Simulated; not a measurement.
# Ga (Pm-3m): notebook

Runs on Ga. Level: PBE. Tasks: relaxation of cell and atoms, single point.

Everything below comes from runs of the program. Logs are shortened: lines on timing, memory, paths and dates and some standing lists are left out, and cuts for length are marked.

### Step 1. The crystal as given

The structure is cubic, space group Pm-3m (No. 221). The conventional cell has a = 2.716 Å, b = 2.716 Å, c = 2.716 Å, α = 90.00°, β = 90.00°, γ = 90.00°. Around Ga (site symmetry m-3m) lie 6 Ga at 2.72 Å.

The cell was built by a generator and needn't be a form met in nature.

### Step 2. Relaxation of cell and atoms, PBE, target pressure 30 GPa, at which the enthalpy is minimised

input.yaml

```yaml
crystal:
  lattice:
    - [2.71648, 0.0, 0.0]
    - [0.0, 2.71648, 0.0]
    - [0.0, 0.0, 2.71648]
  atoms:
    - { symbol: Ga, position: [0.0, 0.0, 0.0] }
hamiltonian:
  xc: pbe
  pseudopotentials: { kind: paw }
kpoints:
  mp_grid: { grid: [10, 10, 10] }
scf:
  occupations: { method: fermi_dirac, width: 0.05 }
output:
  forces: true
  stress: true
  eigenvalues: true
  write_density: true
  write_potential: true
  elf: true
  volumetric_format: npy
relax:
  f_tol: 0.01
  max_steps: 40
  cell: { stress_tol: 0.05, p_target: 30.0 }
```

Potentials or basis: built-in PAW.

Launch:

```console
$ dft run input.yaml --threads 2 --pin off --max-ram 5632MiB --backend cpu --events-out ev --progress --plain --runs-dir out
```

Standard output:

```text
Warning: RAYON_NUM_THREADS=2 ignored (pool sized by the plan → 2); use --threads N
Engine: dft, aarch64-unknown-linux-gnu
Pseudopotentials: kind: paw
Pseudopotential: Ga, paw, valence charge 13, recommended cutoff 420 eV (normal), Ga.paw
Functional definition: PBE
  parameter kappa = 0.804
  parameter beta = 0.06672455060314922
  exchange = pbe_x(kappa = kappa, mu = beta*pi^2/3)
  correlation = pbe_c(beta = beta)
Crystal: 1 atoms, lattice volume = 20.046 Å³
Basis set: ecut = 420 eV, 389 PW (Γ), exchange–correlation on 40×40×40 points (8 copies of the dense FFT grid, shifted against one another)
Bands: 11, of which v1, the nominal top of the filled ones, is band 7 counted from 1 (6 counted from 0)
Symmetry: 48 space group operations
Space group: Pm-3m (ITA 221), of the structure as read, at distance tolerance 2.7e-5 Å
k-points: 56 of 1000
Non-local potential: Ga, projectors of the file, l = 0: 2, l = 1: 2, l = 2: 3, l = 3: 1
PAW form: soft (Blöchl's): semilocal exchange-correlation on the pseudo side does not see the compensation charge
PAW one-centre angular grid: Ga, 590 points (default); XC on 64 Gauss nodes
Initial density: superposition of atomic densities (neutral atoms: chi_scale 0, normalization atom), corrected by the library's trained network
Initial wavefunctions: pseudopotential atomic-orbital guess
Functional: x = pbe(κ = 0.804, μ = 0.2195149727645171), c = pbe(β = 0.06672455060314922)
SCF iter   1: F=—  HF=-3782.943573 eV  |F-HF|=—  |Δ(HF+E_count)|=         —  Δρ=7.75e-4  dr2=1.18e-4  ethr=1.77e-3  ⟨swp⟩=5.4  Hψ=3662  notcnv=0
preconditioner: auto → none  [metal: Δε(μ)=0.043 eV  Ē_g=21.558 eV  σ=0.050 eV  W_gap=0.21  n_scr=6 (ndim 8)  ℏωp=29.9 eV  f_vac=0.000  D(μ)=0.72/eV (n_scr^D=6)  sad-step TF]
SCF iter   2: F=—  HF=-3782.943369 eV  |F-HF|=—  |Δ(HF+E_count)|=   2.04e-4  Δρ=4.97e-4  dr2=1.88e-5  ethr=9.06e-7  ⟨swp⟩=2.2  Hψ=1387  notcnv=0
SCF iter   3: F=—  HF=-3782.943373 eV  |F-HF|=—  |Δ(HF+E_count)|=   3.24e-6  Δρ=2.47e-4  dr2=5.22e-6  ethr=1.44e-7  ⟨swp⟩=2.0  Hψ=876  notcnv=0
SCF iter   4: F=—  HF=-3782.943380 eV  |F-HF|=—  |Δ(HF+E_count)|=   7.59e-6  Δρ=3.99e-5  dr2=2.24e-7  ethr=4.01e-8  ⟨swp⟩=2.0  Hψ=958  notcnv=0
iter 5 did not close the SCF: its close was put off for the readings that it lacked (scf_convergence_deferred on its scf_iter line)
SCF iter   5: F=-3782.943380 eV  HF=-3782.943380 eV  |F-HF|=2.80e-9  |Δ(HF+E_count)|=   2.44e-7  Δρ=2.86e-6  dr2=1.97e-9  ethr=1.73e-9  ⟨swp⟩=2.0  Hψ=957  notcnv=0
SCF iter   6: F=-3782.943380 eV  HF=-3782.943380 eV  |F-HF|=2.91e-11  |Δ(HF+E_count)|=  4.96e-10  Δρ=4.37e-7  dr2=2.43e-11  ethr=1.52e-11  ⟨swp⟩=4.6  Hψ=3051  notcnv=0
SCF 1 converged in 6 iterations: F = -3782.943380 eV  dr2 = 2.43e-11
relax step   1: F+E_penalty+E_count = -3782.94338047 eV  Δ(F+E_penalty+E_count) = +0.000e0 eV  max|allowed force component| = 0.000e0 eV/Å  Δτ_max = 0.0000 Å  P = +0.210 GPa  Ω = 20.046 Å³  (6 SCF iters, dr2 threshold 1.00e-7 eV, accepted)
Crystal: 1 atoms, lattice volume = 17.255 Å³
Basis set: ecut = 420 eV, 341 PW (Γ), exchange–correlation on 40×40×40 points (8 copies of the dense FFT grid, shifted against one another)
Initial density: handed on by an earlier stage of this run
Initial wavefunctions: those handed on with the density
iter 1 solved again at ethr=3.00e-5 eV; its pass at ethr=3.10e-3 eV (dr2=3.90e-3 eV) is discarded
SCF iter   1: F=—  HF=-3782.869729 eV  |F-HF|=—  |Δ(HF+E_count)|=         —  Δρ=5.22e-3  dr2=3.95e-3  ethr=3.00e-5  ⟨swp⟩=1.2  Hψ=5195  notcnv=0
preconditioner: auto → none  [insulator: Δε(μ)=0.138 eV  Ē_g=22.582 eV  σ=0.050 eV  W_gap=0.60  n_scr=6 (ndim 8)  ℏωp=32.2 eV  f_vac=0.000  D(μ)=0.43/eV (n_scr^D=0)  ε∞_Penn≈3.0]
SCF iter   2: F=—  HF=-3782.868602 eV  |F-HF|=—  |Δ(HF+E_count)|=   1.13e-3  Δρ=2.08e-3  dr2=2.92e-4  ethr=3.00e-5  ⟨swp⟩=2.0  Hψ=1200  notcnv=0
SCF iter   3: F=—  HF=-3782.868514 eV  |F-HF|=—  |Δ(HF+E_count)|=   8.71e-5  Δρ=9.59e-4  dr2=1.04e-4  ethr=2.25e-6  ⟨swp⟩=2.0  Hψ=1046  notcnv=0
SCF iter   4: F=—  HF=-3782.868526 eV  |F-HF|=—  |Δ(HF+E_count)|=   1.18e-5  Δρ=1.95e-4  dr2=2.80e-6  ethr=7.98e-7  ⟨swp⟩=2.9  Hψ=954  notcnv=0  defer=3
SCF iter   5: F=—  HF=-3782.868525 eV  |F-HF|=—  |Δ(HF+E_count)|=   1.20e-6  Δρ=4.50e-6  dr2=1.55e-9  ethr=7.69e-10  ⟨swp⟩=6.4  Hψ=3783  notcnv=0
[... 17 lines left out ...]
SCF iter   1: F=—  HF=-3782.583368 eV  |F-HF|=—  |Δ(HF+E_count)|=         —  Δρ=4.30e-4  dr2=2.27e-5  ethr=1.51e-7  ⟨swp⟩=2.1  Hψ=4885  notcnv=0
preconditioner: auto → none  [insulator: Δε(μ)=0.165 eV  Ē_g=24.042 eV  σ=0.050 eV  W_gap=0.52  n_scr=6 (ndim 8)  ℏωp=34.8 eV  f_vac=0.000  D(μ)=0.36/eV (n_scr^D=0)  ε∞_Penn≈3.1]
SCF iter   2: F=—  HF=-3782.583362 eV  |F-HF|=—  |Δ(HF+E_count)|=   6.18e-6  Δρ=1.39e-4  dr2=1.19e-6  ethr=1.51e-7  ⟨swp⟩=2.1  Hψ=939  notcnv=0
SCF iter   3: F=—  HF=-3782.583361 eV  |F-HF|=—  |Δ(HF+E_count)|=   6.85e-7  Δρ=6.92e-5  dr2=4.85e-7  ethr=7.69e-10  ⟨swp⟩=8.4  Hψ=4898  notcnv=0
SCF iter   4: F=-3782.583361 eV  HF=-3782.583361 eV  |F-HF|=1.73e-8  |Δ(HF+E_count)|=   8.49e-9  Δρ=1.82e-5  dr2=1.61e-8  ethr=7.69e-10  ⟨swp⟩=5.2  Hψ=3264  notcnv=0
SCF 4 converged in 4 iterations: F = -3782.583361 eV  dr2 = 1.61e-8
relax step   4: F+E_penalty+E_count = -3782.58336101 eV  Δ(F+E_penalty+E_count) = -1.924e-2 eV  max|allowed force component| = 0.000e0 eV/Å  Δτ_max = 0.0000 Å  P = +29.867 GPa  Ω = 14.837 Å³  energy of the carried Pulay correction = +1.521e-3 eV  (4 SCF iters, dr2 threshold 1.00e-7 eV, accepted)
Crystal: 1 atoms, lattice volume = 14.825 Å³
iter 1 solved again at ethr=2.30e-9 eV; its pass at ethr=3.10e-3 eV (dr2=2.98e-7 eV) is discarded
SCF iter   1: F=—  HF=-3782.581053 eV  |F-HF|=—  |Δ(HF+E_count)|=         —  Δρ=5.51e-5  dr2=3.51e-7  ethr=2.30e-9  ⟨swp⟩=2.1  Hψ=4815  notcnv=0
preconditioner: auto → none  [insulator: Δε(μ)=0.162 eV  Ē_g=24.041 eV  σ=0.050 eV  W_gap=0.51  n_scr=6 (ndim 8)  ℏωp=34.8 eV  f_vac=0.000  D(μ)=0.36/eV (n_scr^D=0)  ε∞_Penn≈3.1]
SCF iter   2: F=—  HF=-3782.581054 eV  |F-HF|=—  |Δ(HF+E_count)|=   8.62e-7  Δρ=9.74e-6  dr2=1.06e-8  ethr=3.40e-10  ⟨swp⟩=5.2  Hψ=3233  notcnv=0
SCF iter   3: F=-3782.581054 eV  HF=-3782.581054 eV  |F-HF|=5.29e-9  |Δ(HF+E_count)|=   1.79e-8  Δρ=7.85e-6  dr2=7.09e-9  ethr=8.18e-11  ⟨swp⟩=6.0  Hψ=2581  notcnv=0
SCF 5 converged in 3 iterations: F = -3782.581054 eV  dr2 = 7.09e-9
relax step   5: F+E_penalty+E_count = -3782.58105432 eV  Δ(F+E_penalty+E_count) = +2.307e-3 eV  max|allowed force component| = 0.000e0 eV/Å  Δτ_max = 0.0000 Å  P = +29.999 GPa  Ω = 14.825 Å³  energy of the carried Pulay correction = +1.526e-3 eV  (3 SCF iters, dr2 threshold 4.42e-8 eV, accepted)
Basis set: ecut = 420 eV, 257 PW (Γ), exchange–correlation on 36×36×36 points (8 copies of the dense FFT grid, shifted against one another)
Initial wavefunctions: pseudopotential atomic-orbital guess (no wavefunctions were taken with the density)
iter 1 solved again at ethr=6.51e-8 eV; its pass at ethr=3.10e-3 eV (dr2=8.47e-6 eV) is discarded
SCF iter   1: F=—  HF=-3782.579654 eV  |F-HF|=—  |Δ(HF+E_count)|=         —  Δρ=4.23e-4  dr2=9.41e-6  ethr=6.51e-8  ⟨swp⟩=2.5  Hψ=5179  notcnv=0
preconditioner: auto → none  [insulator: Δε(μ)=0.162 eV  Ē_g=24.042 eV  σ=0.050 eV  W_gap=0.51  n_scr=6 (ndim 8)  ℏωp=34.8 eV  f_vac=0.000  D(μ)=0.36/eV (n_scr^D=0)  ε∞_Penn≈3.1]
SCF iter   2: F=—  HF=-3782.579649 eV  |F-HF|=—  |Δ(HF+E_count)|=   4.59e-6  Δρ=3.58e-4  dr2=7.93e-6  ethr=6.51e-8  ⟨swp⟩=2.0  Hψ=900  notcnv=0
SCF iter   3: F=—  HF=-3782.579651 eV  |F-HF|=—  |Δ(HF+E_count)|=   2.13e-6  Δρ=7.34e-5  dr2=5.51e-7  ethr=6.10e-8  ⟨swp⟩=2.0  Hψ=962  notcnv=0
SCF iter   4: F=—  HF=-3782.579649 eV  |F-HF|=—  |Δ(HF+E_count)|=   2.11e-6  Δρ=1.30e-5  dr2=1.09e-8  ethr=4.24e-9  ⟨swp⟩=2.0  Hψ=980  notcnv=0
SCF iter   5: F=-3782.579649 eV  HF=-3782.579649 eV  |F-HF|=3.18e-12  |Δ(HF+E_count)|=   7.55e-9  Δρ=3.86e-7  dr2=7.48e-12  ethr=1.00e-12  ⟨swp⟩=4.2  Hψ=2824  notcnv=0
SCF 6 converged in 5 iterations: F = -3782.579649 eV  dr2 = 7.48e-12
relax step   6: F+E_penalty+E_count = -3782.57964909 eV  Δ(F+E_penalty+E_count) = +1.405e-3 eV  max|allowed force component| = 0.000e0 eV/Å  Δτ_max = 0.0000 Å  P = +29.964 GPa  Ω = 14.825 Å³  stress off target by 3.62e-2 GPa  SCF on the basis re-selected at this cell (its energy is not comparable with the rows above)  (5 SCF iters)
basis re-selected at this cell: Δ(F+E_penalty+E_count) = +1.405e-3 eV, ΔP = -0.035 GPa vs the last step (what re-selecting the basis moved, of the pressure what is left beyond the Pulay correction that the steps carried, after the strain that the cell walked since its last selection, with what the two solves' SCF thresholds leave and, on support functions, any second-order correction that the steps lacked; it is no measure of the basis error at this ecutwfc). The dense FFT grid was sized anew with the basis: this SCF ran on 18×18×18 points, the steps before it on 20×20×20, so part of this shift can come from that change (see relax.cell in the input reference). This SCF's stress stands 3.62e-2 GPa from its target on what of the cell is left free (relax.cell.stress_tol is 5.00e-2 GPa) and its largest allowed force component is 0.00e0 eV/Å (relax.f_tol is 1.00e-2 eV/Å): within both
SCF converged after 5 iterations
Free energy (F): -3782.579649 eV
Harris-Foulkes:  -3782.579649 eV  (|F-HF|=3.18e-12)
Internal energy: -3782.576618 eV  (E = F + TS)
E sigma→0 (E₀):  -3782.578133 eV
Entropy (-TS):   -0.003031 eV (-3.031 meV/atom)
Fermi energy:    12.980302 eV
--- Per-component energies (eV) ---
  E_band       = 3.313389
  E_kinetic    = 118.639554
  E_local      = -1650.723053  (includes V_loc(G=0)·N_el)
  E_nonlocal   = 421.585962
  E_hartree    = 789.139372
  E_xc         = -71.528092
  E_vxc        = -61.083747  (∫ρ·V_xc dr)
  E_paw        = -1984.335116  (= ΣΔE_a)
  E_vpaw       = -403.384007  (= ΣTr[D̂ρ^β])
  E_aug_tail   = -0.000110  (compensation charges beyond the density's cutoff)
  E_ewald      = -1405.355135
  E_smearing   = -0.003031  (= −TS)
  E_closure    = 0.000000  (closes the sum)
  Σ components = -3782.579649   (vs F -3782.579649, Δ=0.00e0)
--- Forces (eV/Å), atoms counted from 1 ---
  atom   1  Ga    -0.00000000    -0.00000000     0.00000000
  max |Σ_I F_I| component: 3.34e-33 eV/Å
--- Stress (GPa, compression-positive) ---
       29.963813      -0.000000      -0.000000
       -0.000000      29.963813       0.000000
       -0.000000       0.000000      29.963813
  P = ⅓ Tr σ = 29.9638 GPa (299.638 kbar)
--- Band table (eV; the first three rows and the last of 56) ---
  k-point 0: bands = ["-2.7042", "-2.7042", "-1.6809", "-1.6809", "-1.6809", "0.1169", "24.1879", "24.1879", "24.1879", "26.9171", "26.9171"]
  k-point 1: bands = ["-2.6955", "-2.6450", "-1.7089", "-1.7089", "-1.6785", "0.3725", "20.9804", "24.4699", "24.4699", "27.1096", "29.0861"]
  k-point 2: bands = ["-2.6727", "-2.5014", "-1.7817", "-1.7817", "-1.6723", "1.1573", "16.9032", "25.2953", "25.2953", "27.6959", "30.2098"]
  k-point 55: bands = ["-2.3985", "-2.3985", "-2.3985", "-1.4130", "-1.4130", "16.3906", "16.3906", "16.3906", "21.1176", "22.1684", "22.1684"]
--- Relaxed structure (5 steps of the walk, 5 accepted, 1 SCFs on fresh bases) ---
  F+E_penalty+E_count = -3782.57964909 eV   max|allowed force component| = 0.000e0 eV/Å   (the final SCF, on the basis selected at the relaxed cell)
  cell:  # Å, volume = 14.8246 Å³
    - [2.456559548880205, -1.5186760082303515e-33, -5.075627874270528e-34]
    - [-1.5186760082303515e-33, 2.456559548880205, 5.135813185032629e-34]
    - [-1.5347254244335787e-33, 5.135813185032629e-34, 2.456559548880205]
  atoms:
    - { symbol: Ga, position: [0.0, 0.0, 0.0] }
```

Wall time 2.8 s (2 threads of Arm Neoverse V2, shared host); peak memory 0.27 GiB.

What came out:

```yaml
Free_energy: -3782.5796 eV
Relaxed_volume: 14.82 Å³/atom
Relaxed_cell: a = 2.457 Å, b = 2.457 Å, c = 2.457 Å, α = 90.00°, β = 90.00°, γ = 90.00°
Space_group_after_relaxing_to_0.05_Å: Pm-3m (No. 221)
Energy_change_on_relaxing_the_enthalpy_is_what_falls: +363.7 meV/atom
Ionic_steps: 6
Pressure_after_relaxing: 30.0 GPa
Band_gap_on_the_k_mesh: none (metal or under the smearing width)
```

Step by step:
```
step  energy change (eV)  largest force (eV/Å)  volume (Å³)
   1              0.0000                0.0000        20.05
   2              0.0749                0.0000        17.25
   3              0.3793                0.0000        14.74
   4              0.3600                0.0000        14.84
   5              0.3623                0.0000        14.82
   6              0.3637                0.0000        14.82
```

Final structure:
```yaml
crystal:
  lattice:
    - [2.45656, 0.00000, 0.00000]
    - [0.00000, 2.45656, 0.00000]
    - [0.00000, 0.00000, 2.45656]
  atoms:
    - { symbol: Ga, position: [0.00000, 0.00000, 0.00000] }
```

Caveat: the volume moved by over 15 %; the plane-wave basis is chosen anew once the cell has moved, so the energies of steps on either side of that aren't comparable.

### Step 3. Single point, PBE

Changes to input.yaml since step 2:

```diff
@@ -22,5 +22 @@
   volumetric_format: npy
-relax:
-  f_tol: 0.01
-  max_steps: 40
-  cell: { stress_tol: 0.05, p_target: 30.0 }
```

Potentials or basis: built-in PAW.

Launch:

```console
$ dft run input.yaml --threads 2 --pin off --max-ram 5632MiB --backend cpu --events-out ev --progress --plain --runs-dir out
```

It took 0.55 s on 2 threads of Arm Neoverse V2, shared host; peak memory 0.27 GiB.

It converged, with:

| Property | Result |
| --- | --- |
| Free energy | -3782.9434 eV |
| Pressure | 0.2 GPa |
| Band gap on the k mesh | none (metal or under the smearing width) |

Levels at points of the mesh, in eV from the Fermi level:
```csv
k point,band 3,band 4,band 5,band 6,band 7,band 8,band 9,band 10
"(0.00, 0.00, 0.00)",-14.58,-14.58,-14.58,-10.58,8.94,8.94,8.94,11.78
"(0.00, 0.00, -0.50)",-14.72,-14.72,-14.57,-6.22,-4.11,12.36,12.36,15.37
"(0.00, -0.50, -0.50)",-14.70,-14.70,-14.45,-1.67,-0.68,-0.68,4.21,15.87
"(-0.50, -0.50, -0.50)",-14.92,-14.44,-14.44,2.61,2.61,2.61,3.75,8.16
```
